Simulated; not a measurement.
Start of a relaxation of Si7P:

```cif
data_structure
_symmetry_space_group_name_H-M 'P 1'
_symmetry_Int_Tables_number 1
_cell_length_a 7.6794
_cell_length_b 7.6794
_cell_length_c 7.6794
_cell_angle_alpha 60.005
_cell_angle_beta 60.005
_cell_angle_gamma 60.005
_cell_volume 320.27
loop_
_atom_site_label
_atom_site_type_symbol
_atom_site_fract_x
_atom_site_fract_y
_atom_site_fract_z
_atom_site_occupancy
Si1 Si 0.43750 0.43750 0.43750 1
Si2 Si 0.56250 0.56250 0.56250 1
Si3 Si 0.43750 0.93750 0.43750 1
Si4 Si 0.56250 0.06250 0.56250 1
Si5 Si 0.43750 0.43750 0.93750 1
Si6 Si 0.56250 0.56250 0.06250 1
Si7 Si 0.06250 0.06250 0.56250 1
Si8 Si 0.56250 0.06250 0.06250 1
Si9 Si 0.06250 0.56250 0.06250 1
Si10 Si 0.93750 0.93750 0.43750 1
Si11 Si 0.43750 0.93750 0.93750 1
Si12 Si 0.93750 0.43750 0.93750 1
Si13 Si 0.06250 0.56250 0.56250 1
Si14 Si 0.93750 0.43750 0.43750 1
P1 P 0.92000 0.92000 0.92000 1
P2 P 0.08000 0.08000 0.08000 1
```

Level of theory: DFT PBE, scalar-relativistic, plane waves, PAW. Cutoff 420 eV, Gaussian smearing, Γ-centred meshes. Cell and atoms relax first on a coarse mesh, the cell is then made exact in the group found at 0.06 to 0.08 Å, and last on a converged mesh; the steps can't lower the symmetry of their start. No spin polarisation.

A guess keeps its type if space group and coordination stay and the shape of the cell changes little (axis ratios within about 15 %, angles within 6°); the volume may change.

**Question.** Does it keep its structure type, or change into something else?

**Answer.** It keeps its type. The symmetry stays R-3m (No. 166). The volume per atom grows by 1.2 %, from 20.0 to 20.3 Å³. The shortest distance goes from 2.26 Å (Si–P) to 2.29 Å (Si–P). The ratio c/a of the conventional cell changes by a factor of 1.04. Counting neighbours within 15 % of an atom's shortest distance, the start has P 3, Si 4 and the end P 3, Si 4.

The zero of energy is the elements' standard structures at the same level; no fitted shifts are applied. The references include black phosphorus.

**Question.** At what energy does it end?

**Answer.** +0.03 eV/atom. A positive value: parting into the elements would lower its energy.

The last run used a 6×6×6 mesh for its 16-atom cell and Gaussian smearing of 0.10 eV. For metals, differences of a few meV/atom aren't resolved. The reference form of P is held partly by dispersion forces, which this level lacks. Symmetry constrained the relaxation, so the result can be a saddle point. Another cell of the same search, in P-3m1, lies 34 meV/atom lower, so this cell isn't the stable form at this level.

Timing: 3 of the runs behind this (PBE cell relaxation; inputs of 16 atoms) took 30 s to 2.9 min of wall time each, on one thread of Intel Xeon Platinum 8488C (Sapphire Rapids). Launch command: `dft run input.yaml --threads 1 --pin off --max-ram 2560MiB --backend cpu --events-out ev --progress --plain --runs-dir out`. The hosts were shared, and the program was a development build.
